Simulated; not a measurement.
Li, fcc: geometry optimisation

Theory: DFT, RPBE, plane waves (420 eV) with PAW, scalar-relativistic. (PAW data from PBE, frozen cores regenerated.)

k-point mesh 12×12×12, Fermi-Dirac smearing 0.1 eV, no spin polarisation. Cell and atoms relax.

Starting structure:

```
Li
1.0
     0.00000    2.21072    2.21072
     2.21072    0.00000    2.21072
     2.21072    2.21072    0.00000
Li
1
Direct
  0.00000 0.00000 0.00000
```

Problem. What cell does the relaxation end in?

Solution. Fm-3m with a = 4.382 Å; 21.04 Å³ per atom against 21.61 at the start (-2.6 %).

Problem. How much energy does the relaxation gain?

Solution. 0.6 meV per atom.

Path of the relaxation (the plane waves are chosen anew near the end, which can shift the energy a little):

```
step  E − E(final) (meV/atom)  V (Å³/atom)  P (GPa)  max force (eV/Å)
   0                     0.59       21.609    -0.33             0.000
   1                     0.19       21.365    -0.19             0.000
   2                     0.00       21.041     0.01             0.000
   3                     0.00       21.041     0.01             0.000
```

Cost: the RPBE relaxation behind this took 1.3 s on 2 threads of Arm Neoverse V2. Launch command: `dft run input.yaml --threads 2 --pin off --max-ram 5120MiB --backend cpu --events-out ev --progress --plain --runs-dir out`. The host was shared with other jobs. The program was a development build.
